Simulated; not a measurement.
Ba₂SeS as one 4-atom ordering (P4/mmm) on the rocksalt lattice, relaxed with r2SCAN in a PAW code. Space group P4/mmm (No. 123), tetragonal; conventional cell a = 4.624 Å, c = 6.541 Å, 34.97 Å³ an atom. S has 6 Ba at 3.27 Å; Ba has 4 Se at 3.27 Å and 2 S at 3.27 Å; Se has 6 Ba at 3.27 Å; Ba has 4 S at 3.27 Å and 2 Se at 3.27 Å.

The axes x, y and z are those of this cell:
```
CELL_PARAMETERS angstrom
4.62449 0.00000 0.00000
0.00000 4.62449 0.00000
0.00000 0.00000 6.54121
ATOMIC_POSITIONS crystal
S 0.00000 0.00000 0.00000
Ba 0.00000 0.00000 0.50000
Se 0.50000 0.50000 0.50000
Ba 0.50000 0.50000 0.00000
```

Unstrained: PBE gives a direct gap of 2.103 eV at Γ. r2SCAN gives a direct gap of 2.465 eV at Γ. HSE06 gives a direct gap of 2.955 eV at Γ. Meshes: PBE 6×6×4, r2SCAN 6×6×4, HSE06 4×4×4. Strains are changes of length per length. After each strain the atoms were relaxed again with r2SCAN within the symmetry that the strain leaves, so tilts or polar shifts that break it weren't tested; points keep the names that they have in the unstrained zone. Note: simulated data, non-magnetic, for a generated structure that need not be the stable one.

Q: Estimate what isotropic -4.17 % on every length does to the gap.

A: PBE: the gap goes from 2.103 to 1.843 eV (-0.260 eV). r2SCAN: the gap goes from 2.465 to 2.206 eV (-0.259 eV). HSE06: the gap goes from 2.955 to 2.679 eV (-0.276 eV). The r2SCAN energy rises by 81.7 meV an atom.

Q: Estimate what uniaxial +0.52 % along x, other directions held does to the gap.

A: PBE: the gap goes from 2.103 to 2.105 eV (+0.002 eV). r2SCAN: the gap goes from 2.465 to 2.467 eV (+0.002 eV). HSE06: the gap goes from 2.955 to 2.957 eV (+0.002 eV). The r2SCAN energy rises by 0.2 meV an atom.

Spin-orbit coupling is left out.

The meshes of the hybrids are coarse, so their gaps aren't converged to the digits shown.

Wall times with 4 atoms in the input: PBE single point (2 runs), 2.5 to 4.1 s each on 4 threads; PBE band structure, 8.2 s on 2 threads; r2SCAN single point (3 runs), 6.1 to 12 s each on 2 to 4 threads; PBE relaxation, 15 s on 2 threads; r2SCAN relaxation, 31 s on 2 threads; HSE06 single point (3 runs), 78 s to 2.5 min each on 2 to 4 threads. The processor wasn't recorded. This isn't a like-for-like benchmark. The program was a development build.
